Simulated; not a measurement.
EuS (PbO-type structure), explained

Computed with an electronic-structure code (plane waves, PAW, 420 eV cutoff): PBE, scalar-relativistic, collinear spin, 8×8×10 k-mesh, Gaussian smearing of 0.05 eV; PAW files: the program's generated set soft_2.

This is a trial structure: such lanthanide and actinide compounds mostly take the rock-salt structure.

The relaxed structure (symmetry read at 0.01 Å). It takes space group P4/nmm (No. 129, tetragonal). The conventional cell has a = 5.071 Å, b = 5.071 Å, c = 3.606 Å, α = 90.00°, β = 90.00°, γ = 90.00°. Eu (site symmetry 4mm) has 8 S at 2.97 to 3.26 Å as nearest neighbours. S (site symmetry -4m2) is surrounded by 8 Eu at 2.97 to 3.26 Å. (Neighbours are counted to 15 % beyond the shortest distance.)

Results at this level of theory:

| Property | Result |
| --- | --- |
| Volume | 23.18 Å³/atom |
| Band gap | zero (metallic) |
| Density of states at the Fermi level | about 0.1 states/(eV·atom) |
| Magnetic state | ferromagnetic (the only order tried) |
| Site spin moments | Eu 6.80; S -0.06 μB |
| Spin moment of the cell | 14.00 μB |
| Bader charges | Eu 1.36; S -1.36 e |
| f electrons (orthogonalised atomic orbitals) | Eu 6.90 |
| Formation energy from the elements (0 K, uncorrected) | -1.85 eV/atom |

Task: Should it be a metal or an insulator?

Result: Formal charges Eu²⁺, S²⁻ leave Eu²⁺ with an open 4f⁷ shell. Exchange should fill one spin channel of a half-filled shell and leave an insulator, so a metal points to the functional or the structure. The run still finds no gap: within 0.1 eV of the Fermi level the projected states are 83 % Eu 4f.

Task: What moment should the f shell carry?

Result: Hund's first rule gives Eu²⁺ with 7 f electrons 7 unpaired spins, a spin moment of 7 μB; the run has 6.80 μB on Eu (atomic spheres) and 6.90 f electrons on orthogonalised orbitals. The moment is close to the ion's, so in this run the shell is localised and nearly fully polarised.

Task: How ionic is it?

Result: Bader charges against formal ones: Eu +1.36 (+2), S −1.36 (−2). The cations give up 68 % of the formal charge; Bader charges stay under formal ones because the anions' density reaches into the cations' basins.

Semilocal functionals without a Hubbard U often give a metal, as here, for f-electron compounds that are insulators. For elements this heavy, spin–orbit coupling would shift levels and gaps; it isn't included here. The run wasn't fully tested for a lower electronic state. Site moments are of spin, integrated over atomic spheres.

Run time: the run behind this (4 atoms in its input, 2 SCF iterations) took 93 s (wall time) on 2 threads of Arm Neoverse V2, with a peak memory of 1.3 GiB. The command was `dft run input.yaml --threads 2 --pin off --max-ram 2662MiB --backend cpu --events-out ev --progress --plain --runs-dir out`. The host was shared, so the time is rough. The program was a development build.
